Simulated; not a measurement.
## 5 guesses for Si and where they end

All numbers below come from DFT PBE, scalar-relativistic, plane waves, PAW. Settings: cutoff 420 eV, Γ-centred meshes spaced at most about 0.3 Å⁻¹, and about 0.25 Å⁻¹ or finer for metals (2π included), Gaussian smearing. No spin polarisation in the final relaxations.

Each guess was relaxed in cell and atoms at zero pressure, within the symmetry of its start. These are static total energies at zero pressure. Coordination counts all near atoms (those within 1.25 times the shortest such distance or 1.15 times the sum of covalent radii; a plus sign parts nearer from farther groups; a slash parts the counts of unlike sites).

```
guess                           made from  start group  V start (Å³/atom)             end group  V end (Å³/atom)  coordination at the end  gap on mesh (eV)  E over the lowest end (meV/atom)
    1  3-, 4-connected net of one element         Cmmm               19.2                  Cmmm             24.0                   Si 3/4                 0                                94
    2  4-, 6-connected net of one element          R-3               15.9                     ?                ?                        ?                 ?                                 ?
    3                         random cell         Pmmm               19.1  Pm-3m (simple cubic)             16.2                     Si 6                 0                                 0
    4      5-connected net of one element       P2_1/c               12.6                  Cmce             17.0                     Si 5                 0                                 9
    5                         random cell     P4_2/nmc               23.4                I4/mmm             16.5                 Si 8/6+4                 0                               144
```

Guess 2 as it starts:

```
Si
1.0
     2.93831    1.69644    3.71158
    -2.93831    1.69644    3.71158
     0.00000   -3.39287    3.71158
Si
7
Direct
  0.41574 0.14013 0.81313
  0.81313 0.41574 0.14013
  0.14013 0.81313 0.41574
  0.58426 0.85987 0.18687
  0.18687 0.58426 0.85987
  0.85987 0.18687 0.58426
  0.00000 0.00000 0.00000
```

Problem. Predict the end of this guess and its energy over the lowest end.

Solution. It ends in space group R-3 (No. 148), with a = 6.518 Å, c = 12.164 Å, 21.3 Å³/atom and no gap. It lies 195 meV/atom over the lowest end, above guess 5 and so the highest of the set. Counting all near atoms, this end has Si 3+1/6 and the lowest (guess 3) has Si 6.

```
Si
1.0
     3.25885    1.88150    4.05470
    -3.25885    1.88150    4.05470
     0.00000   -3.76299    4.05470
Si
7
Direct
  0.44011 0.14212 0.81292
  0.81292 0.44011 0.14212
  0.14212 0.81292 0.44011
  0.55989 0.85788 0.18708
  0.18708 0.55989 0.85788
  0.85788 0.18708 0.55989
  0.00000 0.00000 0.00000
```

The k mesh leaves some 4 meV/atom of noise in the energy of each metallic cell. Cells relaxed within their symmetry can be saddle points; a later kick test found a lower structure for Si Pm-3m. The part of the Crystallography Open Database at hand lists Si in space groups No. 64, 74, 164, 191, 194 and others; sharing a group (Cmce) doesn't make a cell the listed structure. Some candidate types were left out of the draw beforehand, so a known form may be missing.

Timing: 5 of the runs behind this (PBE cell relaxation) took 19 s to 4 min of wall time each (median 2.2 min), on one thread of various AMD EPYC, Arm Neoverse and Intel Xeon processors. Launch command: `dft run input.yaml --threads 1 --pin off --max-ram 2560MiB --backend cpu --events-out ev --progress --plain --runs-dir out`. The hosts were shared, so the times are rough. The program was a development build.
